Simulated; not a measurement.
A trial cell of BeH2, before relaxation:

```cif
data_structure
_symmetry_space_group_name_H-M 'C2/m'
_symmetry_Int_Tables_number 12
_cell_length_a 8.4100
_cell_length_b 2.4714
_cell_length_c 6.3228
_cell_angle_alpha 90.000
_cell_angle_beta 112.599
_cell_angle_gamma 90.000
_cell_volume 121.33
loop_
_atom_site_label
_atom_site_type_symbol
_atom_site_symmetry_multiplicity
_atom_site_Wyckoff_symbol
_atom_site_fract_x
_atom_site_fract_y
_atom_site_fract_z
_atom_site_occupancy
Be1 Be 4 i 0.80568 0.00000 0.43133 1
H1 H 4 i 0.66507 0.50000 0.11088 1
H2 H 4 i 0.98402 0.50000 0.30279 1
```

Method: DFT PBE, scalar-relativistic, plane waves, PAW. Cutoff 420 eV, Gaussian smearing, Γ-centred meshes. Cell and atoms relax first on a coarse mesh, the cell is then made exact in the group found at 0.06 to 0.08 Å, and last on a converged mesh; the steps can't lower the symmetry of their start. No spin polarisation.

A guess keeps its type if space group and coordination stay and the shape of the cell changes little (axis ratios within about 15 %, angles within 6°); the volume may change.

Question: Does it keep its structure type, or change into something else?

Answer: It doesn't keep its type. The symmetry stays C2/m (No. 12). The volume per atom shrinks by 23.2 %, from 10.1 to 7.8 Å³. The shortest distance goes from 1.95 Å (Be–Be) to 1.60 Å (Be–H). Counting neighbours within 15 % of an atom's shortest distance, the start has Be 2, H 8/11 and the end Be 6, H 3. In detail, at the end Be is surrounded by 6 H at 1.60 Å; H has 3 Be at 1.60 Å.

```cif
data_structure
_symmetry_space_group_name_H-M 'P 1'
_symmetry_Int_Tables_number 1
_cell_length_a 2.3235
_cell_length_b 2.3235
_cell_length_c 4.9911
_cell_angle_alpha 92.816
_cell_angle_beta 92.816
_cell_angle_gamma 60.001
_cell_volume 23.30
loop_
_atom_site_label
_atom_site_type_symbol
_atom_site_fract_x
_atom_site_fract_y
_atom_site_fract_z
_atom_site_occupancy
Be1 Be 0.50000 0.50000 0.50000 1
H1 H 0.15438 0.15438 0.32513 1
H2 H 0.84562 0.84562 0.67487 1
```

Formation energies are uncorrected and refer to the elements' standard structures at the same level (H₂ as a molecule).

Question: At what energy does it end?

Answer: +0.043 eV/atom. The separate elements lie lower, so it is unstable against them.

The last run used a 10×10×6 mesh (in the run's order of axes) for its 6-atom cell and Gaussian smearing of 0.02 eV. No dispersion correction is applied, so the spacing and binding between layers, chains or molecules are poorly described. With hydrogen, zero-point motion can shift formation energies by some tens of meV/atom. A structure relaxed within its symmetry needn't be a true minimum. Another cell of the same search, in P4_2/mcm, lies 68 meV/atom lower, so this cell isn't the stable form at this level.

In counts of neighbours, a slash parts the counts of unlike sites.

Time and hardware: 4 of the runs behind this (PBE cell relaxation; inputs of 6 atoms) took 3 s to 3.9 min of wall time each, on one thread of Intel Xeon 6975P-C (Granite Rapids). Launch command: `dft run input.yaml --threads 1 --pin off --max-ram 2560MiB --backend cpu --events-out ev --progress --plain --runs-dir out`. The hosts were shared with other jobs. The program was a development build.
